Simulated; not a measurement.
Structures of K$_{2}$Ti: which is lowest?

Plane-wave DFT with scalar-relativistic PAW potentials, cutoff 420 eV, Γ-centred meshes chosen by cell and gap, Gaussian smearing with energies taken to zero width. Every cell was relaxed (cell and atoms) in a run of its own, within the symmetry of its start. Functional: PBE.

Relaxed structures (starts from databases or built by putting these elements on another compound's sites):
A. Fd-3m, 6 atoms in the computed cell, a = 9.846 Å; sites (symmetry × multiplicity) K .-3m × 16, Ti -43m × 8; start: built
B. I4/mmm, 3 atoms in the computed cell, a = 3.429 Å, c = 20.133 Å; sites (symmetry × multiplicity) K 4mm × 4, Ti 4/mmm × 2; start: built
C. P6/mmm, 3 atoms in the computed cell, a = 6.486 Å, c = 3.205 Å; sites (symmetry × multiplicity) K -6m2 × 2, Ti 6/mmm × 1; start: built

Problem. Rank them by energy. Could pressure change the order?

Solution.
```csv
structure,group,E − E(lowest) (meV/atom),V (Å³/atom),gap on mesh (eV)
B,I4/mmm,0.0,39.45,0.00
C,P6/mmm,80,38.93,0.00
A,Fd-3m,368,39.78,0.00
```

B is lowest, 80 meV/atom under C. The two lowest differ in volume by under 3 %, too little for a first-order estimate of what pressure does to that pair (other pairs aren't weighed here); with rigid cells even 3 % in favour of the higher one would need about 11 GPa. Other structures may lie lower than all of these, and vibrations aren't counted.

Cost: 3 timed runs behind this (PBE cell relaxation; inputs of 3 to 6 atoms) took 67 s to 2.5 min of wall time each, on one thread of AMD EPYC 7R43 (Zen 3). Launch command: `dft run input.yaml --threads 1 --pin off --max-ram 2560MiB --backend cpu --events-out ev --progress --plain --runs-dir out`. The hosts were shared with other jobs. The program was a development build.
